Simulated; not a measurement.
# YbO (rocksalt): zero-pressure volume and bulk modulus with RPBE + D4

One table from this session's results is given with a row withheld; the runs are named, their logs left out.

Computed with an electronic-structure code (DFT RPBE + D4, scalar-relativistic, plane waves, PAW, unless a step's input says otherwise).

**The structure to begin with**

Symmetry: Fm-3m, No. 225, cubic system. The conventional cell has a = 4.860 Å, b = 4.860 Å, c = 4.860 Å, α = 90.00°, β = 90.00°, γ = 90.00°. Yb (site symmetry m-3m) has 6 O at 2.43 Å as nearest neighbours. O (site symmetry m-3m) has 6 Yb at 2.43 Å as nearest neighbours.

Coordinates:

```cif
data_structure
_symmetry_space_group_name_H-M 'P 1'
_symmetry_Int_Tables_number 1
_cell_length_a 3.4365
_cell_length_b 3.4365
_cell_length_c 3.4365
_cell_angle_alpha 60.000
_cell_angle_beta 60.000
_cell_angle_gamma 60.000
_cell_volume 28.70
loop_
_atom_site_label
_atom_site_type_symbol
_atom_site_fract_x
_atom_site_fract_y
_atom_site_fract_z
_atom_site_occupancy
Yb1 Yb 0.50000 0.50000 0.50000 1
O1 O 0.00000 0.00000 0.00000 1
```

At PBE, an earlier run found -2.90 GPa for this cell of 14.349 Å³/atom (8×8×8 mesh), no gap.

The first run:

The input, input.yaml:

```yaml
crystal:
  lattice:
    - [0.0, 2.4299996048, 2.4299996048]
    - [2.4299996048, 0.0, 2.4299996048]
    - [2.4299996048, 2.4299996048, 0.0]
  atoms:
    - { symbol: Yb, position: [0.5, 0.5, 0.5] }
    - { symbol: O, position: [0.0, 0.0, 0.0] }
basis:
  ecutwfc: 420
  ecutrho_ratio: 4
kpoints:
  mp_grid: { grid: [8, 8, 8] }
hamiltonian:
  xc: rpbe
  dispersion: d4
scf:
  occupations: { method: gaussian, width: 0.05 }
output:
  forces: true
  stress: true
  eigenvalues: true
```

Run with:

```
> dft run input.yaml --threads 4 --pin off --max-ram 6144MiB --backend cpu --events-out ev --progress --plain --runs-dir out
```

Steps of the session up to this table: At the given cell; Stepping to 13.953 Å³/atom; Stepping to 13.773 Å³/atom; Volume × 0.98 of the new zero; Volume × 1.02 of the new zero; Volume × 0.96 of the new zero; Volume × 1.04 of the new zero.

One table of the session follows, with a row left open; its other results are not shown here.

It belongs to the step «Energy and pressure against volume». 

```
volume (Å³/atom)  energy (meV/atom)  pressure (GPa)
          13.222               8.38            5.02
          13.497                  ?               ?
          13.773               0.00            0.02
          14.048               1.94           -2.10
          14.324               7.13           -3.98
```

**Question.** Estimate the row for volume (Å³/atom) = 13.497.

Worked estimate for «energy (meV/atom)». A straight line through the neighbours (13.222, 8.38) and (13.773, 0.00) gives 8.38 + (0.00 − 8.38) × (13.497 − 13.222) / (13.773 − 13.222) = 4.20; a parabola fitted to 3 rows on both sides gives 2.15.

The run gave: energy (meV/atom): 2.09; pressure (GPa): 2.41. In «energy (meV/atom)» the line misses by +2.11 and the parabola by +0.06.

Run times: 8 of the runs behind this (inputs of 2 atoms) took 0.54 to 1.7 s of wall time each (median 0.56 s), on 4 threads of Intel Xeon Platinum 8375C (Ice Lake). Of these: PBE single point, 1.7 s. The hosts were shared with other jobs. The program was a development build.
